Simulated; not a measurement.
Structure search for Si3Sn4

Computed with an electronic-structure code, DFT PBE, scalar-relativistic, plane waves, PAW. All cells share a 420 eV cutoff and Γ-centred k meshes spaced at most about 0.3 Å⁻¹ (about 0.25 or finer for metals, 2π included). No spin polarisation.

The zero of energy is the elements' standard structures at the same level; no fitted shifts are applied. The references include grey tin.

These are static total energies at zero pressure. Only the structures computed here compete, so a lower one can exist. The k mesh leaves some 4 meV/atom of noise in the energy of each metallic cell.

Invented guesses were relaxed alike, and ends that match in structure were merged. ΔE counts from the first row. Coordination counts Si atoms around Sn (those within 1.25 times the shortest such distance or 1.15 times the sum of covalent radii; the shortest distance is added where it is long for a bond; a slash parts the counts of unlike sites). The ends were matched against large subsets of the Crystallography Open Database and the Materials Project, so a missing match doesn't prove that a structure is unreported.

| # | reached from | type and space group | atoms | Å³/atom | coordination | ΔE (meV/atom) | gap on mesh (eV) | in databases |
| --- | --- | --- | --- | --- | --- | --- | --- | --- |
| 1 | a relaxed cell, shaken at random and relaxed again | C2 (No. 5) | 7 | 25.7 | Sn 3/5 | 0 | 0.00 | no match |
| 2 | random cell | R32 (No. 155) | 7 | 23.7 | Sn 2/6 from 3.2 Å | 49 | 0.00 | no match |
| 3 | Zr3S4 type (Cmmm) | Cmmm (No. 65) | 7 | 25.1 | Sn 4/5 | 52 | 0.00 | no match |
| 4 | Nb3S4 type (P-3m1) | P-3m1 (No. 164) | 7 | 24.3 | Sn 3/6 | 55 | 0.00 | no match |
| 5 | a cell proposed by chemical analogy | P-43m (No. 215) | 7 | 29.5 | Sn 3 | 57 | 0.00 | no match |
| 6 | a cell proposed by chemical analogy | R-3m (No. 166) | 7 | 28.5 | Sn 4 | 62 | 0.00 | no match |
| 7 | Zr4Al3 type (P6/mmm) | P6/mmm (No. 191) | 7 | 22.6 | Sn 6 from 3.1 Å/6 from 3.4 Å | 118 | 0.00 | no match |

The lowest: Space group C2 (No. 5), monoclinic, a = 6.975 Å, b = 4.199 Å, c = 12.281 Å, β = 91.7°. Si on a site of symmetry 1 is surrounded by 3 Sn at 2.62–2.67 Å and 2 Sn at 2.87–2.92 Å; Si on a site of symmetry 2 is surrounded by 6 Sn at 2.74–2.90 Å; Sn on its first site has 5 Si at 2.74–2.92 Å; Sn on its second site is surrounded by 3 Si at 2.62–2.67 Å and 1 Sn at 2.91 Å. Its energy over the elements is +0.28 eV/atom. It can't be a ground state, since the elements alone are lower. An observed structure of this formula, if there is one, may be missing.

```
CELL_PARAMETERS angstrom
3.48735 -2.09935 0.00000
3.48735 2.09935 0.00000
-0.36420 0.00000 12.27527
ATOMIC_POSITIONS crystal
Si 0.70435 0.01403 0.21425
Si 0.98597 0.29565 0.78575
Si 0.23576 0.76424 0.50000
Sn 0.86196 0.44344 0.37630
Sn 0.55656 0.13803 0.62370
Sn 0.32573 0.65192 0.88145
Sn 0.34808 0.67427 0.11855
```

The second: Space group R32 (No. 155), trigonal, a = 10.139 Å, c = 5.588 Å. Si is surrounded by 2 Si at 2.42 Å, 2 Sn at 2.86 Å and 2 Sn at 3.17 Å; Sn on a site of symmetry 2 has 2 Si at 2.86 Å and 6 Sn at 3.15–3.38 Å; around Sn on a site of symmetry 32 lie 6 Si at 3.17 Å and 6 Sn at 3.38 Å. Counting Si atoms around Sn, the first has Sn 3/5 and the second has Sn 2/6 from 3.2 Å. Cells relaxed within their symmetry can be saddle points. Some types were kept out of the candidates beforehand, so the set may lack a known form.
